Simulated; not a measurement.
Theory: DFT PBE, scalar-relativistic, plane waves, PAW. Settings: cutoff 420 eV, Γ-centred meshes spaced at most about 0.3 Å⁻¹ (2π included), Gaussian smearing. No spin polarisation.

Temperature and zero-point effects are left out.

Question: Which of these relaxed structures of BeCd3S4 is the lowest in energy?
A.

Space group P-43m (No. 215). a = 6.201 Å, b = 6.201 Å, c = 6.201 Å, α = 90.00°, β = 90.00°, γ = 90.00°
```json
{"atom": "Be", "site": "1a", "symmetry": "-43m", "x": "0.0000", "y": "0.0000", "z": "0.0000"}
{"atom": "Cd", "site": "3d", "symmetry": "-42.m", "x": "0.5000", "y": "0.0000", "z": "0.0000"}
{"atom": "S", "site": "4e", "symmetry": ".3m", "x": "0.2035", "y": "0.2035", "z": "0.2035"}
```

B.

Space group P-43m (No. 215). a = 5.652 Å, b = 5.652 Å, c = 5.652 Å, α = 90.00°, β = 90.00°, γ = 90.00°
```
atom  site  symmetry       x       y       z
  Be    1a      -43m  0.0000  0.0000  0.0000
  Cd    3c     -42.m  0.5000  0.0000  0.5000
   S    4e       .3m  0.7792  0.7792  0.2208
```

C.

Space group I-42m (No. 121). a = 5.667 Å, b = 5.667 Å, c = 11.203 Å, α = 90.00°, β = 90.00°, γ = 90.00°
| atom | site | symmetry | x | y | z |
| --- | --- | --- | --- | --- | --- |
| Be | 2a | -42m | 0.0000 | 0.0000 | 0.0000 |
| Cd | 4d | -4.. | 0.0000 | 0.5000 | 0.2500 |
| Cd | 2b | -42m | 0.5000 | 0.5000 | 0.0000 |
| S | 8i | ..m | 0.7176 | 0.2824 | 0.3890 |

Answer: C. The next of these, B, lies 19 meV/atom higher. Counting S atoms around Be and Cd (those within 1.25 times the shortest such distance or 1.15 times the sum of covalent radii): C has Be 4, Cd 4; B has Be 4, Cd 4; A has Be 4, Cd 4. All come from invented guesses. The lowest form computed isn't among them: it has Be and Cd ordered on wurtzite sites, space group Pmn2_1 (No. 31), 22.5 Å³/atom and lies 7 meV/atom below the best shown.

Cells relaxed within their symmetry can be saddle points. Some candidate types were left out of the draw beforehand, so a known form may be missing.
